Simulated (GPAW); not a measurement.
The system is CrN.

```
CELL_PARAMETERS angstrom
2.60648 0.00000 0.00000
0.00000 2.60648 0.00000
0.00000 0.00000 2.60648
ATOMIC_POSITIONS crystal
Cr 0.00000 0.00000 0.00000
N 0.50000 0.50000 0.50000
```

The cell comes from a database or a generator and needn't be the stable form of this composition.

Base run:

- Program: GPAW 26.7.0
- Functional: LDA
- Potentials or basis: the program's PAW data sets (release 1.2.1) made for this functional
- Cutoff: 600 eV
- Basis: pw
- k mesh: 7 × 7 × 7
- Occupations: gaussian, width 0.05 eV
- Spin: collinear spin, ferromagnetic start
- Starting moments: [3.0, 0.0] μB
- Fixed moment: 3 μB
- Hubbard terms: Cr d U = 8 eV

Its results: pressure 9.5 GPa; net moment 3.00 μB per cell; site moments Cr +3.73; N -0.45 μB.

Question: The run is repeated on the same cell with these changes: fixed moment from 3 μB to none. What comes out?

Answer: Pressure 10.8 GPa; net moment 3.17 μB per cell; site moments Cr +3.75; N -0.39 μB.

Caveats: the cutoff is short for stress and forces, so pressures can be off by a GPa or more; a cell with one magnetic atom can't hold antiferromagnetic order, which such compounds often take; the total moment is fixed, so each spin has its own Fermi level (some runs).

Of two timed runs behind this (inputs of 2 atoms), the shorter took 10 s of wall time and the longer 13 s, on one thread of Intel Xeon at 2.7 GHz. The hosts were shared, so the times are rough.
